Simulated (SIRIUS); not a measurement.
# TiS under changes of volume

One of the cells (19.859 Å³/atom); the others are scaled copies at fixed shape and fractional positions:

```xyz
2
Lattice="3.6087 0.0000 0.0000 -1.8043 3.1252 0.0000 0.0000 0.0000 3.5219" Properties=species:S:1:pos:R:3 pbc="T T T"
Ti    0.0000    0.0000    0.0000
S     1.8043    1.0417    1.7609
```

The cell comes from a database or a generator and needn't be the stable form of this composition.

| Property | Result |
| --- | --- |
| Program | SIRIUS 7.10.0 |
| Functional | PBE |
| Potentials or basis | PseudoDojo 0.4.1 PBE standard (scalar relativistic) |
| Cutoff | 1152 eV |
| Density cutoff | 4606 eV |
| k mesh | 9 × 9 × 8 |
| Occupations | fermi-dirac, width 0.05 eV |
| Spin | no spin polarisation |

```csv
volume (Å³/atom),energy over the lowest point (meV/atom),pressure (GPa)
18.668,0.00,-19.4
19.065,49.13,-20.2
19.462,100.13,-20.9
19.859,152.70,-21.5
20.257,206.57,-21.9
20.654,261.48,-22.3
21.051,?,?
```

**Question.** What does the run at 21.051 Å³/atom give?

**Answer.** Energy over the lowest point 317.23 meV/atom; pressure -22.6 GPa.

Worked out: A Birch-Murnaghan fit of order 3 (a polynomial in V^(-2/3)) to the other rows has no minimum within the range. It gives 317.18 meV/atom at 21.051 Å³/atom, against the run's 317.23, and -dE/dV = -22.6 GPa, against -22.6.

Energies are extrapolated to zero smearing.

Run times: 7 timed runs behind this (PBE single point; inputs of 2 atoms) needed 78 to 91 s of wall time each (median 83 s), on one thread of Arm Neoverse V1. The hosts were shared with other jobs, which can slow a run.
